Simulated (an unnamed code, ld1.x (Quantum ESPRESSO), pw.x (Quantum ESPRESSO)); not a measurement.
## Sc: does the TM potential hold in the solid?

ld1.x (Quantum ESPRESSO) 7.5 input, shortened:

```
&input
   title='Sc', zed=21., rel=1, dft='PBE', iswitch=3,
   config='[Ar] 3d1 4s2 4p0'
 /
 &inputp
   pseudotype=2, tm=.true., lloc=0,
   nlcc=.false.
 /
3
4P  2  1   0.00   0.00  2.85  2.85  0.0
3D  3  2   1.00   0.00  1.60  1.60  0.0
4S  1  0   2.00   0.00  3.20  3.20  0.0
 &test
   configts(1)='3d1 4s2 4p0'
 /
```

Crystal test: diamond Sc in pw.x 7.5, no spin, 8³ k-points, Fermi–Dirac smearing 0.01 Ry, cutoffs 100/400 Ry. The reference is all-electron LAPW (unnamed code) with the same functional, mesh and smearing; V0 and B0 come from Birch–Murnaghan fits to the pressures at five volumes. Errors are pseudo minus all-electron; Δ is the rms difference of the E(V) curves that follow from these fits, minima aligned, over ±6 % about the mean V0. Mesh and smearing are coarse, so the numbers serve the comparison and aren't converged zero-temperature values; the lattice is a test structure that the element need not adopt.

| V (Å³/atom) | P all-electron (GPa) | P pseudo (GPa) |
| --- | --- | --- |
| 35.067 | 0.42 | 2.49 |
| 35.990 | 0.20 | 1.99 |
| 36.913 | -0.00 | 1.54 |
| 37.836 | -0.19 | 1.15 |
| 38.759 | -0.37 | 0.79 |

All-electron: a0 = 6.658 Å (V0 = 36.90 Å³/atom), B0 = 7.9 GPa.

Pseudopotential: mean pressure error (GPa): +1.58. The pressure does not cross zero within the volumes sampled, so no fit is given. The largest radius (3.20 bohr) exceeds half the bond length (2.72 bohr), so the spheres overlap, which is one possible source of error among others. This is a poor potential for the solid.

Question: At the middle volume, how do free energy and pressure move when the wave cutoff is lowered (ecutrho kept at four times it)?

Answer:

```tsv
cutoff (Ry)	shift of F (meV/atom)	shift of P (GPa)
45	+1052.9	-13.37
60	+133.7	-3.48
80	+1.7	-0.11
```

The run at the middle volume (29 k-points, 21 iterations) took about 93 s on one core of a shared host (Neoverse-V2, 96 threads, 742 GiB, load 46).
